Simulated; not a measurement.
Theory: DFT PBE, scalar-relativistic, plane waves, PAW. All cells share a 420 eV cutoff and Γ-centred k meshes spaced at most about 0.3 Å⁻¹ (about 0.25 or finer for metals, 2π included). No spin polarisation.

Temperature and zero-point effects are left out.

Question: Order these relaxed structures of ZrIn2Te2 by energy, lowest first, with the energy over the lowest of them.
A.

```
Zr In Te
1.0
     3.84847    0.00000    0.00000
    -1.92423    3.33287    0.00000
     0.00000    0.00000   24.10035
Zr In Te
2 4 4
Direct
  0.00000 0.00000 0.00000
  0.00000 0.00000 0.50000
  0.66667 0.33333 0.81276
  0.33333 0.66667 0.18724
  0.33333 0.66667 0.31276
  0.66667 0.33333 0.68724
  0.66667 0.33333 0.42191
  0.33333 0.66667 0.57808
  0.33333 0.66667 0.92192
  0.66667 0.33333 0.07809
```

B.

```
Zr In Te
1.0
     1.93234    1.11564   11.54631
    -1.93234    1.11564   11.54631
     0.00000   -2.23128   11.54631
Zr In Te
1 2 2
Direct
  0.00000 0.00000 0.00000
  0.20121 0.20121 0.20121
  0.79879 0.79879 0.79879
  0.38733 0.38733 0.38733
  0.61267 0.61267 0.61267
```

Answer: B (0 meV/atom), A (43 meV/atom). Forms: B R-3m; A P6_3/mmc. Counting Te atoms around In and Zr (those within 1.25 times the shortest such distance or 1.15 times the sum of covalent radii, 1.27 where that leaves under three; the shortest distance is added where it exceeds 1.18 times the sum of covalent radii): B has Zr 6, In 3 from 3.5 Å; A has Zr 6, In 3 from 3.4 Å. Both come from invented guesses.

These runs have no spin–orbit coupling, which can matter for Te. Cells relaxed within their symmetry can be saddle points. Some types were kept out of the candidates beforehand, so the set may lack a known form.
